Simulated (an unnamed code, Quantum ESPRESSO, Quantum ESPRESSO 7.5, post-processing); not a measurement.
# honeycomb GaAs, 1 layer in a field-effect set-up

Wanted: induced charge and band edges of honeycomb GaAs, 1 layer beside a charged plate.

Program: Quantum ESPRESSO 7.5. Level of theory: plane-wave DFT, PBE, GBRV ultrasoft pseudopotentials (geometry by the unnamed code with PAW datasets; geometry under PBE). Results are calculated unless marked as measured.

Report form: the programs' logs are mostly left out.

## Step 1: Starting point

The cell holds 2 atoms: 1 As and 1 Ga. Its edges and angles: a = 4.050 Å, b = 4.050 Å, c = 22.580 Å, α = 90.0°, β = 90.0°, γ = 120.0°. It derives from GaAs. Vacuum lies along c.

This sheet is a model structure: its symmetry is held, and its stability is not tested here.

## Step 2: Geometry from the unnamed code

A relaxation in the unnamed code fixes the structure of this slab for the runs on it.

File input.yaml:

```yaml
crystal:
  lattice:
    - [4.05, 0.0, 0.0]
    - [-2.025, 3.5074028853, 0.0]
    - [0.0, 0.0, 22.58]
  atoms:
    - { symbol: As, position: [0.6666666667, 0.3333333333, 0.4871567759] }
    - { symbol: Ga, position: [0.3333333333, 0.6666666667, 0.5128432241] }
kpoints:
  mp_grid: { grid: [12, 12, 1] }
hamiltonian:
  xc: pbe
scf:
  occupations: { method: fermi_dirac, width: 0.05 }
  convergence: { dr2_threshold: 1.0e-08 }
efield:
  axis: 3
  dipole_correction: true
  ramp_position: 0.97
  ramp_width: 0.04
relax:
  f_tol: 0.01
  cell: { fix: [c, alpha, beta] }
output:
  write_potential: true
  write_density: true
  volumetric_format: npy
```

Command:

```bash
$ dft run input.yaml --threads 4 --pin off --max-ram 8192MiB --backend cpu --events-out ev --progress --plain --runs-dir out
```

Elapsed: 7 s, on 4 threads of Arm Neoverse V2, shared host; peak memory 0.61 GiB.

Little changed from the start: no atom moved by 0.005 Å and no cell edge by 0.1 %.

This step gave:

* free energy: -8639.0529 eV
* Fermi energy: -2.804 eV
* gap by band count: 1.101 eV
* symmetry operations: 6
* dipole along the normal: 0.05952 e·Å
* vacuum level at the upper face over a Fermi level inside the gap: 4.227 eV
* vacuum level at the lower face over a Fermi level inside the gap: 4.987 eV

## Step 3: Self-consistent run: neutral sheet, no gate

The neutral sheet is the reference for densities and bands.

Level of this step: plane-wave DFT, PBE, GBRV ultrasoft pseudopotentials (Quantum ESPRESSO 7.5).

File g0.in:

```
&control
  prefix = 'g0'
  outdir = './out'
  pseudo_dir = './pseudo'
  calculation = 'scf'
  tprnfor = .true.
  tefield = .true.
  dipfield = .true.
/
&system
  ibrav = 0
  nat = 2
  ntyp = 2
  ecutwfc = 40
  ecutrho = 200
  occupations = 'smearing'
  smearing = 'fd'
  degauss = 0.004
  edir = 3
  emaxpos = 0.244864
  eopreg = 0.01
  eamp = 0.0
  nbnd = 18
/
&electrons
  conv_thr = 1e-07
  mixing_beta = 0.4
  electron_maxstep = 120
  mixing_mode = 'local-TF'
/
ATOMIC_SPECIES
  As  74.9216  as_pbe_v1.uspp.F.UPF
  Ga  69.7230  ga_pbe_v1.4.uspp.F.UPF
CELL_PARAMETERS angstrom
  4.04681000351849 -0.00000000000000 -0.00000000000000
  -2.02340500175925 3.50464026733601 0.00000000000000
  -0.00000000000000 -0.00000000000000 22.58000000000000
ATOMIC_POSITIONS crystal
  As  0.666666666667 0.333333333333 0.487168838850
  Ga  0.333333333333 0.666666666667 0.512831161150
K_POINTS automatic
  12 12 1 0 0 0
```

Command:

```bash
$ OMP_NUM_THREADS=1 mpirun -n 4 pw.x -nk 4 -in g0.in > g0.out
```

Numbers from this step:

```
free energy                          : -6198.8234 eV
Fermi energy                         : -2.729 eV
dipole along the normal              : 0.05944 e·Å
valence top, on the run's zero       : -3.308 eV
conduction bottom, on the run's zero : -2.214 eV
gap by band count                    : 1.094 eV
```

The run needed 20 iterations to bring the estimated error under 1e-07 Ry.

## Step 4: Density by pp.x

The density shows how far the electrons spill into the vacuum.

File g0.rho.in:

```
&inputpp
  prefix = 'g0'
  outdir = './out'
  filplot = 'g0.rho.dat'
  plot_num = 0
/
```

Command:

```bash
$ OMP_NUM_THREADS=1 mpirun -n 4 pp.x -in g0.rho.in > g0.rho.out
```

This step gave:

| Property | Result |
| --- | --- |
| electrons by integration | 24.00 e |

Mean over planes. The valence density, planar mean by z:

```csv
z (Å),"valence density, planar mean (e/Å³)"
7,2.5e-5
8,4.2e-4
9,0.00676
10,0.0931
11,0.406
12,0.554
13,0.0260
14,0.00195
15,1.4e-4
```

Valence density in the ca plane at fractional y = 0.333, with atoms of As within 0.2 Å of it. It is the smooth field of the valence electrons, not physical close to the nuclei.

Ten steps, logarithmic in the rise over the least value, from '0' (0.0 e/Å³) to '9' (1.5 e/Å³), each cell a mean:
```
00000000000000001235677654311000000000000000
00000000000000001356777764321000000000000000
00000000000000012457776765321000000000000000
00000000000000012467698775321000000000000000
00000000000000002357766765321000000000000000
00000000000000001346777764321000000000000000
00000000000000001235666654311000000000000000
00000000000000000123456554311000000000000000
00000000000000000112345554311000000000000000
00000000000000000113445554311000000000000000
00000000000000000123556554311000000000000000
```
Columns run along c (16.0 Å, from fractional 0.15 to 0.85 of the cell), rows up along a (4.0 Å). Atoms in or near the plane, at fractional coordinates: As at (0.49, 0.67).

## Step 5: Potential by pp.x

The neutral sheet's potential is written as the reference.

File g0.pot.in:

```
&inputpp
  prefix = 'g0'
  outdir = './out'
  filplot = 'g0.pot.dat'
  plot_num = 11
/
```

Command:

```bash
$ OMP_NUM_THREADS=1 mpirun -n 4 pp.x -in g0.pot.in > g0.pot.out
```

## Step 6: Bands along a path: neutral sheet, no gate

The density is frozen and the levels are solved along a path.

g0.bands.in, as its differences from the input of step 3:

```diff
@@ -1,7 +1,6 @@
 &control
-  prefix = 'g0'
+  prefix = 'g0.bands'
   outdir = './out'
   pseudo_dir = './pseudo'
-  calculation = 'scf'
-  tprnfor = .true.
+  calculation = 'bands'
   tefield = .true.
@@ -40,3 +39,7 @@
   Ga  0.333333333333 0.666666666667 0.512831161150
-K_POINTS automatic
-  12 12 1 0 0 0
+K_POINTS crystal_b
+4
+  0.0000000000 0.0000000000 0.0000000000 14
+  0.5000000000 0.0000000000 0.0000000000 14
+  0.3333333333 0.3333333333 0.0000000000 14
+  0.0000000000 0.0000000000 0.0000000000 1
```

Command:

```bash
$ cp -r out/g0.save out/g0.bands.save
$ cp out/g0.xml out/g0.bands.xml
$ OMP_NUM_THREADS=1 mpirun -n 4 pw.x -nk 4 -in g0.bands.in > g0.bands.out
```

Numbers from this step:

```
valence top, on the run's zero       : -3.307 eV
conduction bottom, on the run's zero : -2.213 eV
```

Band numbers count within the set of bands kept for display. The electronic bands at the labelled points (eV, zero at the highest filled level of the SCF mesh; v1 is the highest filled band, c1 the lowest empty one):

```csv
point,v3,v2,v1,c1,c2,c3,c4
Γ,-2.47,-0.14,-0.14,1.09,3.41,4.73,4.87
halfway,-3.91,-1.41,-0.95,2.52,3.51,5.20,5.57
M,-5.90,-1.53,-0.50,1.75,2.68,6.35,7.12
halfway,-5.88,-2.50,-0.25,1.90,4.11,6.08,6.98
K,-5.93,-3.13,0.00,1.82,5.45,6.45,7.14
halfway,-4.28,-1.57,-1.21,2.94,4.24,4.77,5.64
Γ,-2.47,-0.14,-0.14,1.09,3.41,4.73,4.87
```

Along this path the valence top lies at K and the conduction bottom at Γ.

## Step 7: SCF with pw.x: charge -0.0284 e against a gate

gate = .true. adds a charged plate at zgate that balances tot_charge; a barrier (block_1 to block_2, block_height) keeps the electrons off it, and dipfield leaves the far side free of field. Negative tot_charge adds electrons. The total energies that the log prints beside a gate are not used here.

g1.in, as its differences from the input of step 3:

```diff
@@ -1,3 +1,3 @@
 &control
-  prefix = 'g0'
+  prefix = 'g1'
   outdir = './out'
@@ -8,2 +8,3 @@
   dipfield = .true.
+  gate = .true.
 /
@@ -22,2 +23,8 @@
   eamp = 0.0
+  zgate = 0.256864
+  block = .true.
+  block_1 = 0.168291
+  block_2 = 0.345438
+  block_height = 2.0
+  tot_charge = -0.0284
   nbnd = 18
@@ -29,2 +36,3 @@
   mixing_mode = 'local-TF'
+  startingpot = 'file'
 /
```

Command:

```bash
$ cp -r out/g0.save out/g1.save
$ OMP_NUM_THREADS=1 mpirun -n 4 pw.x -nk 4 -in g1.in > g1.out
```

Numbers from this step:

| Property | Result |
| --- | --- |
| Fermi energy | -1.523 eV |

The run needed 11 iterations to bring the estimated error under 1e-07 Ry.

## Step 8: Valence density

File g1.rho.in:

```
&inputpp
  prefix = 'g1'
  outdir = './out'
  filplot = 'g1.rho.dat'
  plot_num = 0
/
```

Command:

```bash
$ OMP_NUM_THREADS=1 mpirun -n 4 pp.x -in g1.rho.in > g1.rho.out
```

This step gave:

* electrons by integration: 24.03 e

The density integrates to 24.028 electrons, as the 24.03 of the input ask.

## Step 9: Electrostatic potential

The potential should show the barrier, the kink at the plate, the step of the dipole correction and a flat far side.

File g1.pot.in:

```
&inputpp
  prefix = 'g1'
  outdir = './out'
  filplot = 'g1.pot.dat'
  plot_num = 11
/
```

Command:

```bash
$ OMP_NUM_THREADS=1 mpirun -n 4 pp.x -in g1.pot.in > g1.pot.out
```

Electrostatic potential energy of an electron, with the sawtooth; zero at the Fermi level. Potential energy, planar mean against z:

| z (Å) | potential energy, planar mean (eV) |
| --- | --- |
| 0.0 | 3.17 |
| 0.5 | 3.17 |
| 1.0 | 3.17 |
| 1.5 | 3.17 |
| 2.0 | 3.17 |
| 2.5 | 3.17 |
| 3.0 | 3.17 |
| 3.5 | 3.17 |
| 4.0 | 25.3 |
| 4.5 | 30.4 |
| 5.0 | 30.4 |
| 5.5 | 30.4 |
| 6.0 | 29.7 |
| 6.5 | 29.9 |
| 7.0 | 30.1 |
| 7.5 | 30.2 |
| 8.0 | 3.20 |
| 8.5 | 3.36 |
| 9.0 | 3.43 |
| 9.5 | 3.11 |
| 10.0 | 1.36 |
| 10.5 | 1.74 |
| 11.0 | 15.4 |
| 11.5 | -6.13 |
| 12.0 | -5.60 |
| 12.5 | 0.606 |
| 13.0 | 2.47 |
| 13.5 | 2.98 |
| 14.0 | 3.12 |
| 14.5 | 3.15 |
| 15.0 | 3.16 |
| 15.5 | 3.17 |
| 16.0 | 3.17 |
| 16.5 | 3.17 |
| 17.0 | 3.17 |
| 17.5 | 3.17 |
| 18.0 | 3.17 |
| 18.5 | 3.17 |
| 19.0 | 3.17 |
| 19.5 | 3.17 |
| 20.0 | 3.17 |
| 20.5 | 3.17 |
| 21.0 | 3.17 |
| 21.5 | 3.17 |
| 22.0 | 3.17 |

## Step 10: Induced charge

The planar mean by z:

z (Å), planar mean (e/Å³) and a bar from the least value:
```
        5    0.00000 #
        6    0.00000 #
        7   -0.00002 #
        8   -0.00006 
        9    0.00045 ###########
       10    0.00140 ##############################
       11    0.00025 #######
       12    0.00010 ###
       13   -0.00007 
       14   -0.00001 #
       15    0.00000 #
       16    0.00000 #
```

Running integral, electrons below z against z:

| z (Å) | running integral, electrons below z (e/Å²) |
| --- | --- |
| 5.5 | -1.6e-7 |
| 6.0 | -6.1e-7 |
| 6.5 | -2.5e-6 |
| 7.0 | -9.9e-6 |
| 7.5 | -3.6e-5 |
| 8.0 | -7.7e-5 |
| 8.5 | -6.8e-5 |
| 9.0 | 7.6e-5 |
| 9.5 | 4.7e-4 |
| 10.0 | 0.00113 |
| 10.5 | 0.00168 |
| 11.0 | 0.00189 |
| 11.5 | 0.00200 |
| 12.0 | 0.00209 |
| 12.5 | 0.00208 |
| 13.0 | 0.00204 |
| 13.5 | 0.00202 |
| 14.0 | 0.00201 |
| 14.5 | 0.00200 |
| 15.0 | 0.00200 |
| 15.5 | 0.00200 |
| 16.0 | 0.00200 |
| 16.5 | 0.00200 |
| 17.0 | 0.00200 |
| 17.5 | 0.00200 |
| 18.0 | 0.00200 |
| 18.5 | 0.00200 |
| 19.0 | 0.00200 |
| 19.5 | 0.00200 |
| 20.0 | 0.00200 |
| 20.5 | 0.00200 |
| 21.0 | 0.00200 |
| 21.5 | 0.00200 |
| 22.0 | 0.00200 |

## Step 11: Ground state: charge -0.0852 e against a gate

g2.in, as its differences from the input of step 7:

```diff
@@ -1,3 +1,3 @@
 &control
-  prefix = 'g1'
+  prefix = 'g2'
   outdir = './out'
@@ -28,3 +28,3 @@
   block_height = 2.0
-  tot_charge = -0.0284
+  tot_charge = -0.0852
   nbnd = 18
```

Command:

```bash
$ cp -r out/g1.save out/g2.save
$ OMP_NUM_THREADS=1 mpirun -n 4 pw.x -nk 4 -in g2.in > g2.out
```

This step gave:

```
Fermi energy : -1.208 eV
```

## Step 12: Density by pp.x

File g2.rho.in:

```
&inputpp
  prefix = 'g2'
  outdir = './out'
  filplot = 'g2.rho.dat'
  plot_num = 0
/
```

Command:

```bash
$ OMP_NUM_THREADS=1 mpirun -n 4 pp.x -in g2.rho.in > g2.rho.out
```

Numbers from this step:

| Item | Value |
| --- | --- |
| electrons by integration | 24.09 e |

## Step 13: Electrostatic potential

plot_num = 11 writes the bare and Hartree potential. It leaves out exchange and correlation, which fade slowly, so it flattens close to the surface.

File g2.pot.in:

```
&inputpp
  prefix = 'g2'
  outdir = './out'
  filplot = 'g2.pot.dat'
  plot_num = 11
/
```

Command:

```bash
$ OMP_NUM_THREADS=1 mpirun -n 4 pp.x -in g2.pot.in > g2.pot.out
```

## Step 14: Bands along a path: charge -0.0852 e against a gate

g2.bands.in, as its differences from the input of step 6:

```diff
@@ -1,3 +1,3 @@
 &control
-  prefix = 'g0.bands'
+  prefix = 'g2.bands'
   outdir = './out'
@@ -7,2 +7,3 @@
   dipfield = .true.
+  gate = .true.
 /
@@ -21,2 +22,8 @@
   eamp = 0.0
+  zgate = 0.256864
+  block = .true.
+  block_1 = 0.168291
+  block_2 = 0.345438
+  block_height = 2.0
+  tot_charge = -0.0852
   nbnd = 18
```

Command:

```bash
$ cp -r out/g2.save out/g2.bands.save
$ cp out/g2.xml out/g2.bands.xml
$ OMP_NUM_THREADS=1 mpirun -n 4 pw.x -nk 4 -in g2.bands.in > g2.bands.out
```

Read from the output:

| Property | Result |
| --- | --- |
| valence top, on the run's zero | -2.998 eV |
| conduction bottom, on the run's zero | -1.859 eV |
| gap by band count | 1.139 eV |

Band numbers count within the set of bands kept for display. Electronic bands along the path, in eV, zero at the Fermi level; # counts the bands kept:

```csv
point,#1,#2,#3,#4,#5,#6,#7
Γ,-4.24,-1.83,-1.83,-0.65,1.67,3.10,3.30
halfway,-5.60,-3.19,-2.64,0.78,1.77,3.51,3.93
M,-7.59,-3.22,-2.28,-0.01,0.95,4.60,5.37
halfway,-7.57,-4.19,-2.03,0.15,2.39,4.28,5.23
K,-7.62,-4.83,-1.79,0.08,3.63,4.71,5.41
halfway,-5.96,-3.27,-3.00,1.20,2.53,3.03,3.98
Γ,-4.24,-1.83,-1.83,-0.65,1.67,3.10,3.30
```

An edge by band count lies at the Fermi level or within reach of the smearing, so that band is partly filled.

Along this path the valence top lies at K and the conduction bottom at Γ. The valence levels at K and Γ lie only 0.04 eV apart, so strain, functional or spin-orbit coupling can change their order.

## Step 15: Induced charge

The planar mean by z:

```
z (Å)  planar mean (e/Å³)
    5             -9.6e-8
    6             -1.4e-6
    7             -2.3e-5
    8              8.4e-5
    9             0.00164
   10             0.00384
   11              5.3e-4
   12              6.2e-5
   13             -7.9e-5
   14             -1.9e-5
   15             -1.6e-6
   16              6.0e-8
```

Table of running integral, electrons below z by z:

```csv
z (Å),"running integral, electrons below z (e/Å²)"
6.0,-6.1e-7
6.5,-2.5e-6
7.0,-9.7e-6
7.5,-3.2e-5
8.0,-3.2e-5
8.5,1.5e-4
9.0,7.4e-4
9.5,0.00203
10.0,0.00391
10.5,0.00530
11.0,0.00578
11.5,0.00597
12.0,0.00613
12.5,0.00610
13.0,0.00606
13.5,0.00603
14.0,0.00601
14.5,0.00601
15.0,0.00601
15.5,0.00601
16.0,0.00601
16.5,0.00601
17.0,0.00601
17.5,0.00601
18.0,0.00601
18.5,0.00601
19.0,0.00601
19.5,0.00601
20.0,0.00601
20.5,0.00601
21.0,0.00601
21.5,0.00601
22.0,0.00601
```

## Step 16: Ground state: charge -0.1705 e against a gate

g3.in, as its differences from the input of step 11:

```diff
@@ -1,3 +1,3 @@
 &control
-  prefix = 'g2'
+  prefix = 'g3'
   outdir = './out'
@@ -28,3 +28,3 @@
   block_height = 2.0
-  tot_charge = -0.0852
+  tot_charge = -0.1705
   nbnd = 18
```

Command:

```bash
$ cp -r out/g2.save out/g3.save
$ OMP_NUM_THREADS=1 mpirun -n 4 pw.x -nk 4 -in g3.in > g3.out
```

This step gave:

| Quantity | Value |
| --- | --- |
| Fermi energy | -0.852 eV |

## Step 17: Density by pp.x

File g3.rho.in:

```
&inputpp
  prefix = 'g3'
  outdir = './out'
  filplot = 'g3.rho.dat'
  plot_num = 0
/
```

Command:

```bash
$ OMP_NUM_THREADS=1 mpirun -n 4 pp.x -in g3.rho.in > g3.rho.out
```

Numbers from this step:

| Item | Value |
| --- | --- |
| electrons by integration | 24.17 e |

## Step 18: Potential by pp.x

File g3.pot.in:

```
&inputpp
  prefix = 'g3'
  outdir = './out'
  filplot = 'g3.pot.dat'
  plot_num = 11
/
```

Command:

```bash
$ OMP_NUM_THREADS=1 mpirun -n 4 pp.x -in g3.pot.in > g3.pot.out
```

Each curve counts from the Fermi level of its own run.

The runs together. Table of potential energy by z:

```csv
z (Å),2.0×10¹³ electrons per cm² (eV),6.0×10¹³ electrons per cm² (eV),1.20×10¹⁴ electrons per cm² (eV)
0.0,3.17,3.12,3.15
0.5,3.17,3.12,3.15
1.0,3.17,3.12,3.15
1.5,3.17,3.12,3.15
2.0,3.17,3.12,3.15
2.5,3.17,3.12,3.15
3.0,3.17,3.12,3.15
3.5,3.17,3.12,3.15
4.0,25.3,25.2,25.3
4.5,30.4,30.3,30.4
5.0,30.4,30.3,30.4
5.5,30.4,30.3,30.3
6.0,29.7,27.0,23.1
6.5,29.9,27.5,24.2
7.0,30.1,28.0,25.3
7.5,30.2,28.6,26.4
8.0,3.20,1.92,0.235
8.5,3.36,2.43,1.27
9.0,3.43,2.83,2.14
9.5,3.11,2.79,2.47
10.0,1.36,1.22,1.13
10.5,1.74,1.67,1.66
11.0,15.4,15.3,15.3
11.5,-6.13,-6.17,-6.14
12.0,-5.60,-5.64,-5.61
12.5,0.606,0.565,0.592
13.0,2.47,2.43,2.45
13.5,2.98,2.93,2.96
14.0,3.12,3.07,3.10
14.5,3.15,3.11,3.14
15.0,3.16,3.12,3.15
15.5,3.17,3.12,3.15
16.0,3.17,3.12,3.15
16.5,3.17,3.12,3.15
17.0,3.17,3.12,3.15
17.5,3.17,3.12,3.15
18.0,3.17,3.12,3.15
18.5,3.17,3.12,3.15
19.0,3.17,3.12,3.15
19.5,3.17,3.12,3.15
20.0,3.17,3.12,3.15
20.5,3.17,3.12,3.15
21.0,3.17,3.12,3.15
21.5,3.17,3.12,3.15
22.0,3.17,3.12,3.15
```

## Step 19: Bands along a path: charge -0.1705 e against a gate

g3.bands.in, as its differences from the input of step 14:

```diff
@@ -1,3 +1,3 @@
 &control
-  prefix = 'g2.bands'
+  prefix = 'g3.bands'
   outdir = './out'
@@ -27,3 +27,3 @@
   block_height = 2.0
-  tot_charge = -0.0852
+  tot_charge = -0.1705
   nbnd = 18
```

Command:

```bash
$ cp -r out/g3.save out/g3.bands.save
$ cp out/g3.xml out/g3.bands.xml
$ OMP_NUM_THREADS=1 mpirun -n 4 pw.x -nk 4 -in g3.bands.in > g3.bands.out
```

This step gave:

- valence top, on the run's zero: -2.677 eV
- conduction bottom, on the run's zero: -1.587 eV
- gap by band count: 1.090 eV

Band numbers count within the set of bands kept for display. The electronic bands at the labelled points (eV, zero at the Fermi level; # counts the bands kept):

| point | #1 | #2 | #3 | #4 | #5 | #6 | #7 |
| --- | --- | --- | --- | --- | --- | --- | --- |
| Γ | -4.30 | -1.82 | -1.82 | -0.73 | 1.53 | 3.09 | 3.30 |
| halfway | -5.59 | -3.28 | -2.64 | 0.72 | 1.71 | 3.29 | 3.82 |
| M | -7.58 | -3.22 | -2.36 | -0.09 | 0.91 | 4.37 | 5.02 |
| halfway | -7.56 | -4.20 | -2.12 | 0.09 | 2.36 | 4.07 | 4.97 |
| K | -7.61 | -4.84 | -1.88 | 0.03 | 3.44 | 4.62 | 5.25 |
| halfway | -5.96 | -3.27 | -3.10 | 1.14 | 2.49 | 2.84 | 3.98 |
| Γ | -4.30 | -1.82 | -1.82 | -0.73 | 1.53 | 3.09 | 3.30 |

An edge by band count lies at the Fermi level or within reach of the smearing, so that band is partly filled.

Along this path the valence top lies at Γ and the conduction bottom at Γ. The valence levels at Γ and K lie only 0.06 eV apart, so strain, functional or spin-orbit coupling can change their order.

## Step 20: Induced charge

Table of planar mean by z:

```csv
z (Å),planar mean (e/Å³)
5,-9.7e-8
6,-1.4e-6
7,-2.0e-5
8,4.4e-4
9,0.00385
10,0.00710
11,8.2e-4
12,-4.5e-5
13,-7.8e-5
14,-1.9e-5
15,9.5e-8
```

Running integral, electrons below z against z:

| z (Å) | running integral, electrons below z (e/Å²) |
| --- | --- |
| 6 | -6.1e-7 |
| 7 | -9.0e-6 |
| 8 | 7.7e-5 |
| 9 | 0.00210 |
| 10 | 0.00851 |
| 11 | 0.0116 |
| 12 | 0.0122 |
| 13 | 0.0121 |
| 14 | 0.0120 |
| 15 | 0.0120 |
| 16 | 0.0120 |
| 17 | 0.0120 |
| 18 | 0.0120 |
| 19 | 0.0120 |
| 20 | 0.0120 |
| 21 | 0.0120 |
| 22 | 0.0120 |

[end of part 1 of 2]

[Logs are printed without paths, hosts, clocks, repeated set-up lines and the standing remarks that a program may print on its own settings, such as how far it seeks lower states.]

[Hosts, paths, dates, database ids (printed as entryN), source tags and the programs' standing remarks are cut or masked in the printed files.]

[Maps of the electrostatic potential energy from the unnamed code leave out the sawtooth potential of an applied field or a dipole correction, so their vacuum need not be flat; planar profiles and work functions include it.]
